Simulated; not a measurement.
An ordered 8-atom cell of AlIn3As4 on the zincblende lattice (Pmm2), relaxed with r2SCAN. It is orthorhombic, Pmm2 (No. 25); conventional cell a = 4.239 Å, b = 8.482 Å, c = 5.993 Å, 26.94 Å³ an atom. Al has 4 As at 2.46–2.50 Å; As has 2 Al at 2.50 Å and 2 In at 2.64 Å; In has 4 As at 2.63–2.64 Å; As has 1 Al at 2.46 Å and 3 In at 2.63–2.65 Å; In has 4 As at 2.63–2.65 Å; As has 4 In at 2.63 Å.

```cif
data_structure
_symmetry_space_group_name_H-M 'P 1'
_symmetry_Int_Tables_number 1
_cell_length_a 4.2391
_cell_length_b 8.4820
_cell_length_c 5.9931
_cell_angle_alpha 90.000
_cell_angle_beta 90.000
_cell_angle_gamma 90.000
_cell_volume 215.49
loop_
_atom_site_label
_atom_site_type_symbol
_atom_site_fract_x
_atom_site_fract_y
_atom_site_fract_z
_atom_site_occupancy
Al1 Al 0.00000 0.00000 0.99822 1
As1 As 0.50000 0.00000 0.22029 1
In1 In 0.50000 0.24100 0.49990 1
As2 As 0.00000 0.23721 0.76069 1
In2 In 0.00000 0.50000 0.00086 1
As3 As 0.50000 0.50000 0.25945 1
In3 In 0.50000 0.75900 0.49990 1
As4 As 0.00000 0.76279 0.76069 1
```

3 runs of a PAW code on this cell differ in the functional (and in the settings that go with it). Levels are in eV from each run's valence top; v1 is the last filled band, c1 the first empty one.

Run A, mean stress +0.1 GPa (compression positive):
```tsv
point	v5	v3	v1	c1	c2	c3
Γ	-1.27	-0.13	0.00	0.89	2.09	2.67
X	-2.49	-2.34	-0.96	2.09	2.11	2.44
S	-2.58	-2.24	-2.04	3.14	3.16	3.35
```

Run B, mean stress 0.0 GPa (compression positive):
```tsv
point	v5	v3	v1	c1	c2	c3
Γ	-1.20	-0.15	0.00	0.60	1.80	2.31
X	-2.36	-2.22	-0.91	1.81	1.83	2.08
S	-2.45	-2.13	-1.94	2.75	2.82	3.03
```

Run C, mean stress +2.0 GPa (compression positive):
```tsv
point	v5	v3	v1	c1	c2	c3
Γ	-1.16	-0.15	0.00	0.13	1.51	2.01
X	-2.28	-2.16	-0.89	1.52	1.53	1.79
S	-2.39	-2.07	-1.89	2.44	2.50	2.71
```

Q: Match the runs to PBE, r2SCAN, HSE06.

A: A is HSE06, B is r2SCAN, C is PBE. In order of the gap: PBE 0.13, r2SCAN 0.60, HSE06 0.89 eV.

Note: simulated data, non-magnetic, for a generated structure that need not be the stable one.

No spin-orbit coupling is included; it can move band edges with weight on the heavy atoms by tenths of an eV.

The stress of a hybrid is loosely converged in these runs.

The meshes of the hybrids are coarse, so their gaps aren't converged to the digits shown.

Wall-clock times with 8 atoms in the input: r2SCAN single point, 23 s; PBE band structure, 24 s; PBE relaxation, 68 s; r2SCAN relaxation, 77 s; HSE06 single point, 3 min. They ran on 4 threads of Arm Neoverse V2. Launch command: `dft run input.yaml --threads 4 --pin off --max-ram 6451MiB --backend cpu --events-out ev --progress --plain --runs-dir out`. Each time covers all that its run computed. The hosts were shared, so the times are rough. The program was a development build.
